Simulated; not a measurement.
ThIr5 (CaCu5-type structure)

Method: PBE with spin–orbit coupling; two-component spinors; PAW, 420 eV, Γ-centred 6×6×8 mesh, 0.05 eV Gaussian smearing; PAW files: the program's generated set soft_2.

```
Th Ir
1.0
     5.32962    0.00000    0.00000
    -2.66481    4.61558    0.00000
     0.00000    0.00000    4.36734
Th Ir
1 5
Direct
  0.00000 0.00000 0.00000
  0.33333 0.66667 0.00000
  0.66667 0.33333 0.00000
  0.50000 0.00000 0.50000
  0.50000 0.50000 0.50000
  0.00000 0.50000 0.50000
```

The start was a prototype's sites filled with these elements; the Crystallography Open Database holds the compound in this structure.

The pressure at this geometry is 0.2 GPa.

Problem. Which orbitals carry the states at the Fermi level, and how many states are there?

Solution. Within 0.1 eV of it: Ir 5d 84 % (shares among the projected shells). The density of states at the Fermi level is about 7.7 states/eV per cell, averaged over 0.3 eV.

Density of states (tetrahedra, averaged over 0.4 eV; states/eV per cell of 6 atoms; energy in eV from the Fermi level; projections on Löwdin-orthogonalised atomic orbitals, summed over sites):

```
    E  total  Ir 5d  Th 6d  Ir 6s  Th 5f j=5/2  Th 5f j=7/2
-6.45    2.0    1.2    0.2    0.6          0.0          0.0
-6.05    2.0    1.3    0.1    0.4          0.0          0.0
-5.65    5.9    4.2    0.4    1.0          0.0          0.0
-5.25    7.3    6.0    0.4    0.7          0.0          0.0
-4.85    8.6    7.3    0.3    0.4          0.0          0.0
-4.45    9.5    8.3    0.4    0.5          0.0          0.0
-4.05    8.7    7.2    0.5    0.5          0.0          0.0
-3.65    7.6    6.4    0.4    0.4          0.0          0.1
-3.25    6.5    5.5    0.4    0.3          0.0          0.1
-2.85    6.4    5.0    0.5    0.6          0.0          0.0
-2.45    7.2    5.7    0.5    0.6          0.0          0.0
-2.05    6.7    5.2    0.6    0.4          0.0          0.0
-1.65    6.5    5.4    0.5    0.2          0.0          0.0
-1.25    6.6    5.6    0.4    0.2          0.1          0.1
-0.85    9.0    7.8    0.5    0.2          0.2          0.1
-0.45    7.9    6.9    0.3    0.2          0.1          0.1
-0.05    8.4    6.9    0.5    0.4          0.2          0.2
 0.35    4.1    3.2    0.2    0.2          0.1          0.1
 0.75    4.3    2.9    0.5    0.2          0.1          0.1
 1.15    3.7    2.4    0.4    0.1          0.2          0.1
 1.55    2.9    2.1    0.2    0.1          0.1          0.1
 1.95    2.7    1.5    0.3    0.2          0.3          0.2
 2.35    6.3    2.3    1.1    0.3          1.6          0.6
 2.75    9.5    1.9    1.3    0.2          4.5          1.1
```

The calculation's cell holds 97 valence electrons, an odd number. Without magnetic order each Kramers pair of bands takes two, so one stays part-filled and the crystal must be a metal. (Only strong correlation, outside this picture, could make a Mott insulator of it.)

Wall times with 6 atoms in the input: PBE single point, 39 s; PBE single point with spin-orbit coupling, 50 s. They ran on 4 threads of AMD EPYC 7R43 (Zen 3). Launch command: `dft run input.yaml --threads 4 --pin off --max-ram 8192MiB --backend cpu --events-out ev --progress --plain --runs-dir out`. Each time covers all that its run computed. The hosts were shared, so the times are rough. The program was a development build.
